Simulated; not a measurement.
# SrN2: how the settings move a single-point run

Question: which choices in the input matter for SrN2?

Method: reference: DFT, PBE, all-electron PAW with datasets made for the crystal, scalar-relativistic.

## (1) The starting structure

Symmetry: I4/mmm, No. 139, tetragonal system. Conventional cell: a = 3.843 Å, b = 3.843 Å, c = 6.293 Å, α = 90.00°, β = 90.00°, γ = 90.00°. Sr (site symmetry 4/mmm) is surrounded by 10 N at 2.52 to 2.79 Å. N (site symmetry 4mm) is surrounded by 1 N at 1.25 Å.

As a file:

```
CELL_PARAMETERS angstrom
-1.92167 1.92167 3.14629
1.92167 -1.92167 3.14629
1.92167 1.92167 -3.14629
ATOMIC_POSITIONS crystal
Sr 0.00000 0.00000 0.00000
N 0.40069 0.40069 0.00000
N 0.59931 0.59931 0.00000
```

## (2) Baseline

Contents of input.yaml:

```yaml
crystal:
  lattice:
    - [-1.9216719335, 1.9216719335, 3.146286709]
    - [1.9216719335, -1.9216719335, 3.146286709]
    - [1.9216719335, 1.9216719335, -3.146286709]
  atoms:
    - { symbol: Sr, position: [0.0, 0.0, 0.0] }
    - { symbol: "N", position: [0.40068626, 0.40068626, 0.0] }
    - { symbol: "N", position: [0.59931374, 0.59931374, 0.0] }
kpoints:
  mp_grid: { grid: [9, 9, 9] }
scf:
  occupations: { method: fermi_dirac, width: 0.02 }
hamiltonian:
  xc: pbe
  pseudopotentials: { kind: all_electron, datasets: crystal }
output:
  forces: true
  stress: true
  eigenvalues: true
  efg: { contact_densities: true }
```

Run with:

```bash
$ dft run input.yaml --threads 1 --pin off --max-ram 3072MiB --backend cpu --events-out ev --progress --plain --runs-dir out
```

Excerpt of the output:

```text
[...]
Basis set: ecut = 840 eV, 2567 PW (Γ), exchange–correlation on 80×80×80 points (8 copies of the dense FFT grid, shifted against one another)
[...]
k-points: 75 of 729
[...]
SCF iter   1: F=—  HF=-89501.955932 eV  |F-HF|=—  |Δ(HF+E_count)|=         —  Δρ=8.68e-2  dr2=4.06e0  ethr=2.01e-2  ⟨swp⟩=2.3  Hψ=5961  notcnv=0
preconditioner: auto → Kerker (q_TF=auto, 2.371 Å⁻¹)  [metal: Δε(μ)=0.021 eV  Ē_g=15.700 eV  σ=0.020 eV  W_gap=0.25  n_scr=14 (ndim 8)  ℏωp=23.1 eV  f_vac=0.000  D(μ)=2.92/eV (n_scr^D=26)]
SCF iter   2: F=—  HF=-89500.960644 eV  |F-HF|=—  |Δ(HF+E_count)|=   9.95e-1  Δρ=3.43e-2  dr2=6.96e-1  ethr=2.01e-2  ⟨swp⟩=2.8  Hψ=2227  notcnv=0  defer=1
[...]
SCF iter   7: F=—  HF=-89500.820022 eV  |F-HF|=—  |Δ(HF+E_count)|=   4.64e-5  Δρ=7.27e-5  dr2=3.74e-6  ethr=1.83e-7  ⟨swp⟩=3.0  Hψ=2088  notcnv=0  defer=2
SCF iter   8: F=-89500.820025 eV  HF=-89500.820025 eV  |F-HF|=1.03e-7  |Δ(HF+E_count)|=   2.33e-6  Δρ=1.54e-5  dr2=8.29e-8  ethr=1.87e-8  ⟨swp⟩=3.0  Hψ=2244  notcnv=0  defer=1
[...]
SCF converged after 8 iterations
Free energy (F): -89500.820024 eV
[...]
E sigma→0 (E₀):  -89500.818754 eV
[...]
Fermi energy:    10.607938 eV
[...]
  P = ⅓ Tr σ = -0.0088 GPa (-0.088 kbar)
[...]
```

Wall time 26 s (1 thread of Arm Neoverse V1, shared host); peak memory 0.87 GiB.

## (3) Variant: mp_grid.grid [6, 6, 6], n_extra_bands 32

Edit input.yaml of step 2 so:

```diff
@@ -10,5 +10,6 @@
 kpoints:
-  mp_grid: { grid: [9, 9, 9] }
+  mp_grid: { grid: [6, 6, 6] }
 scf:
   occupations: { method: fermi_dirac, width: 0.02 }
+  n_extra_bands: 32
 hamiltonian:
```

Run with:

```bash
$ dft run input.yaml --threads 1 --pin off --max-ram 3072MiB --backend cpu --events-out ev --progress --plain --runs-dir out
```

Log:

```text
hamiltonian.pseudopotentials.datasets: crystal makes datasets for this crystal and solves the spheres of its atoms anew in each pass: cutoff 840.0 eV, the density's 3360.0 eV; for an error of 0.50 meV an atom under PBE, 1.5 meV for the cell; an energy difference from a run of another recipe may be off by several times the error for the cell, under r2SCAN by more, where some 0.1 meV an atom stays at smaller errors; N in spheres of 0.624 Å, 5 of its electrons in bands; Sr in spheres of 1.376 Å, 10 of its electrons in bands
scf.n_extra_bands = 32 over 10 filled bands (N_el = 20.0): the run solves 42 bands
Sr: output.efg is read without spin–orbit coupling, which moves field gradients at and beside such atoms by some per cent and up to a factor of two; PAW files take it under magnetization.noncollinear and magnetization.spin_orbit
Engine: dft
Pseudopotentials: kind: all_electron
Pseudopotential: Sr, paw, valence charge 10, recommended cutoff 840 eV (normal), Koelling and Harmon's equation, gaussian nucleus
Pseudopotential: N, paw, valence charge 5, recommended cutoff 840 eV (normal), Koelling and Harmon's equation, gaussian nucleus
Functional definition: PBE
  parameter kappa = 0.804
  parameter beta = 0.06672455060314922
  exchange = pbe_x(kappa = kappa, mu = beta*pi^2/3)
  correlation = pbe_c(beta = beta)
Crystal: 3 atoms, lattice volume = 46.475 Å³
Basis set: ecut = 840 eV, 2567 PW (Γ), exchange–correlation on 80×80×80 points (8 copies of the dense FFT grid, shifted against one another)
Bands: 42, of which v1, the nominal top of the filled ones, is band 10 counted from 1 (9 counted from 0)
Symmetry: 16 space group operations
Space group: I4/mmm (ITA 139), of the structure as read, at distance tolerance 3.6e-5 Å
k-points: 30 of 216
Non-local potential: Sr, projectors of the file, l = 0: 2, l = 1: 2, l = 2: 2
Non-local potential: N, projectors of the file, l = 0: 1, l = 1: 1
PAW form: soft (Blöchl's): semilocal exchange-correlation on the pseudo side does not see the compensation charge
PAW one-centre angular grid: Sr, 110 points (default); XC on its mesh's 1893 points in the sphere
PAW one-centre angular grid: N, 110 points (default); XC on its mesh's 1799 points in the sphere
Initial density: superposition of atomic densities (neutral atoms: chi_scale 0, normalization atom)
Initial wavefunctions: pseudopotential atomic-orbital guess
Functional: x = pbe(κ = 0.804, μ = 0.2195149727645171), c = pbe(β = 0.06672455060314922)
iter 1 solved again at ethr=2.00e-2 eV; its pass at ethr=1.00e-1 eV (dr2=3.99e0 eV) is discarded
SCF iter   1: F=—  HF=-89501.963978 eV  |F-HF|=—  |Δ(HF+E_count)|=         —  Δρ=8.66e-2  dr2=4.04e0  ethr=2.00e-2  ⟨swp⟩=2.0  Hψ=7731  notcnv=0
preconditioner: auto → Kerker (q_TF=auto, 2.371 Å⁻¹)  [metal: Δε(μ)=0.019 eV  Ē_g=31.975 eV  σ=0.020 eV  W_gap=0.24  n_scr=14 (ndim 8)  ℏωp=23.1 eV  f_vac=0.000  D(μ)=3.18/eV (n_scr^D=34)]
SCF iter   2: F=—  HF=-89500.975914 eV  |F-HF|=—  |Δ(HF+E_count)|=   9.88e-1  Δρ=3.39e-2  dr2=6.83e-1  ethr=2.00e-2  ⟨swp⟩=2.0  Hψ=2520  notcnv=0
SCF iter   3: F=—  HF=-89500.823890 eV  |F-HF|=—  |Δ(HF+E_count)|=   1.52e-1  Δρ=1.38e-2  dr2=7.82e-2  ethr=3.41e-3  ⟨swp⟩=3.0  Hψ=2572  notcnv=0  defer=1
iter 4 solved again at ethr=3.09e-5 eV; its pass at ethr=3.91e-4 eV (dr2=6.18e-3 eV) is discarded
SCF iter   4: F=—  HF=-89500.828179 eV  |F-HF|=—  |Δ(HF+E_count)|=   4.29e-3  Δρ=2.99e-3  dr2=6.19e-3  ethr=3.09e-5  ⟨swp⟩=2.2  Hψ=4998  notcnv=0  defer=4
SCF iter   5: F=—  HF=-89500.830157 eV  |F-HF|=—  |Δ(HF+E_count)|=   1.98e-3  Δρ=1.51e-3  dr2=1.45e-3  ethr=3.09e-5  ⟨swp⟩=2.9  Hψ=2557  notcnv=0  defer=2
SCF iter   6: F=—  HF=-89500.831309 eV  |F-HF|=—  |Δ(HF+E_count)|=   1.15e-3  Δρ=2.52e-4  dr2=2.83e-5  ethr=7.24e-6  ⟨swp⟩=3.2  Hψ=3289  notcnv=0
SCF iter   7: F=—  HF=-89500.831352 eV  |F-HF|=—  |Δ(HF+E_count)|=   4.35e-5  Δρ=5.14e-5  dr2=1.83e-6  ethr=1.42e-7  ⟨swp⟩=2.9  Hψ=1743  notcnv=0
SCF iter   8: F=—  HF=-89500.831353 eV  |F-HF|=—  |Δ(HF+E_count)|=   8.01e-7  Δρ=1.68e-5  dr2=1.79e-7  ethr=9.15e-9  ⟨swp⟩=2.2  Hψ=1573  notcnv=0
SCF iter   9: F=-89500.831353 eV  HF=-89500.831353 eV  |F-HF|=7.19e-9  |Δ(HF+E_count)|=   1.31e-7  Δρ=3.50e-6  dr2=7.06e-9  ethr=8.93e-10  ⟨swp⟩=2.8  Hψ=1617  notcnv=0
327 of the run's printed levels, from 31.90 eV on, may lie off, as they stand: their residual norms reach 3.9 eV (residual_norms_ev in the JSON report holds each one's)
SCF 1 converged in 9 iterations: F = -89500.831352 eV  dr2 = 7.06e-9
  Residual-converged pass: ⟨swp⟩=3.0  Hψ=1695  notcnv=0  max |occ|·‖R‖ = 5.8e-6 eV (tolerance 6.5e-6 eV)  dr2=7.02e-9  dr2_onsite=1.00e-9  max |Δocc| = 1.9e-12
SCF converged after 9 iterations
Free energy (F): -89500.831352 eV
Harris-Foulkes:  -89500.831352 eV  (|F-HF|=7.19e-9)
Internal energy: -89500.828192 eV  (E = F + TS)
E sigma→0 (E₀):  -89500.829772 eV
Entropy (-TS):   -0.003159 eV (-1.053 meV/atom)
Past the cutoff: the bands carry plane waves up to 1.75 times it, of which those up to 1.5 times it add -0.000087 eV an atom, each by itself; the spheres take 0.000103 eV an atom off the energy for waves past 1.75 times it
By the cutoff:   a pressure is off by up to 0.005 GPa (1.2 times the spheres' own share and the shells' term, over an atom's volume, and 0.004 GPa: a bound that held against runs at twice the plane waves)
Past the cutoffs: a stress includes 0.0009 GPa for waves and charges beyond them, in addition to the slope of what the spheres take
In the spheres:  the bands' charges fall short by 9.8e-7 e at most (sound up to 1e-3)
Fermi energy:    10.668387 eV
--- Per-component energies (eV) ---
  The terms above E_closure are by the made datasets' own strengths, without shells solved beside the bands.
--- Forces (eV/Å), atoms counted from 1 ---
  atom   1  Sr     0.00000000     0.00000000     0.00000000
  atom   2  N      0.00000000     0.00000000     0.01673604
  atom   3  N     -0.00000000    -0.00000000    -0.01673604
  max |Σ_I F_I| component: 3.47e-18 eV/Å
--- Stress (GPa, compression-positive) ---
       -0.019823       0.000000       0.000000
        0.000000      -0.019823       0.000000
        0.000000       0.000000      -0.325482
  P = ⅓ Tr σ = -0.1217 GPa (-1.217 kbar)
--- PAW observables at the nuclei: V_zz in 10²¹ V/m², potentials from the cell's mean, atoms counted from 1 ---
  atom   1  Sr V_zz =   -10.598714   η = 0.0000   by run symmetry: allowed
            electrostatic potential = -5509.413640 V   contact ρ = 401129.327433 e/Å³
  atom   2  N  V_zz =    -1.297177   η = 0.0000   by run symmetry: allowed
            electrostatic potential = -514.107258 V   contact ρ = 1417.562210 e/Å³
  atom   3  N  V_zz =    -1.297177   η = 0.0000   by run symmetry: allowed
            electrostatic potential = -514.107258 V   contact ρ = 1417.562210 e/Å³
--- Band table (eV; the first three rows and the last of 30) ---
  k-point 0: bands = ["-24.8077", "-11.2307", "-6.7967", "-6.7967", "-6.6507", "0.5082", "3.0740", "4.3855", "4.3855", "9.5995", "9.5995", "12.7788", "12.8718", "15.2762", "17.4989", "17.6218", "17.6218", "18.5044", "22.0794", "28.1825", "28.3015", "28.3015", "28.7701", "30.3729", "30.3729", "30.5399", "31.1842", "31.1842", "31.6648", "33.4248", "35.4160", "36.0040", "36.0040", "36.7322", "40.0804", "40.0804", "40.5784", "40.7116"]
  k-point 1: bands = ["-24.7894", "-11.2996", "-6.8687", "-6.7146", "-6.7001", "0.4509", "3.0887", "3.9813", "4.3317", "9.1185", "10.3274", "13.7671", "13.7853", "16.2589", "16.7303", "17.1732", "17.5867", "20.4462", "22.2521", "24.4940", "25.3050", "27.8192", "28.1173", "29.0546", "29.7970", "30.5571", "31.0765", "31.6059", "32.8237", "34.6323", "35.7377", "36.3727", "38.6068", "39.2331", "39.5460", "41.3777", "41.6222", "42.6532"]
  k-point 2: bands = ["-24.7543", "-11.2851", "-7.0113", "-6.9574", "-6.8047", "0.4165", "3.3649", "3.9698", "4.2995", "8.3402", "11.4380", "15.0257", "16.1048", "16.2268", "17.0849", "17.1089", "18.1408", "20.5124", "22.1354", "22.4256", "23.9389", "25.1595", "26.0639", "28.4948", "28.8627", "31.0280", "31.3551", "32.5745", "33.3149", "35.3350", "36.1349", "36.3315", "37.8423", "38.4990", "39.7000", "40.4068", "41.5215", "41.6014"]
  k-point 29: bands = ["-24.7662", "-11.1778", "-7.2771", "-6.9169", "-6.9169", "0.2644", "4.1559", "4.1559", "4.6053", "11.2120", "11.8287", "11.8287", "14.3399", "16.1031", "17.1142", "17.2027", "17.2027", "19.3772", "22.1288", "22.1288", "23.0293", "24.9374", "25.8406", "27.7449", "30.1771", "30.1771", "32.4797", "34.8008", "34.8008", "35.9356", "35.9356", "36.1223", "36.3362", "37.5356", "41.1973", "42.6899", "42.8001", "43.6077"]
```

It took 32 s on 1 thread of Arm Neoverse V1, shared host; peak memory 0.81 GiB.

Changing the k-point mesh and band count moves the energy by -3.8 meV/atom. The energy is not variational in the mesh, so the sign tells nothing. These settings are too coarse to quote as the system's properties.

## (4) Side by side

| run | ending | energy change | pressure (GPa) | gap (eV) | force (eV/Å) | cycles | time |
| --- | --- | --- | --- | --- | --- | --- | --- |
| reference | converged | 0 | 0.0 | 0.00 | 0.02 | 8 | 26 s |
| 1: mp_grid.grid [6, 6, 6], n_extra_bands 32 | converged | -3.8 meV/atom | -0.1 | 0.00 | 0.02 | 9 | 32 s |

Residual by cycle in the longest SCF loop of each run; runs are numbered as in the table. The quantity is the density residual dr2, in eV.

| cycle | reference | run 1 |
| --- | --- | --- |
| 1 | 4.06 | 4.04 |
| 2 | 0.696 | 0.683 |
| 3 | 0.0768 | 0.0782 |
| 4 | 0.0077 | 0.00619 |
| 5 | 8.2e-4 | 0.00145 |
| 6 | 3.7e-5 | 2.8e-5 |
| 7 | 3.7e-6 | 1.8e-6 |
| 8 | 8.3e-8 | 1.8e-7 |
| 9 | - | 7.1e-9 |

Changing the k-point mesh and band count moves the energy by -3.8 meV/atom. The energy is not variational in the mesh, so the sign tells nothing.
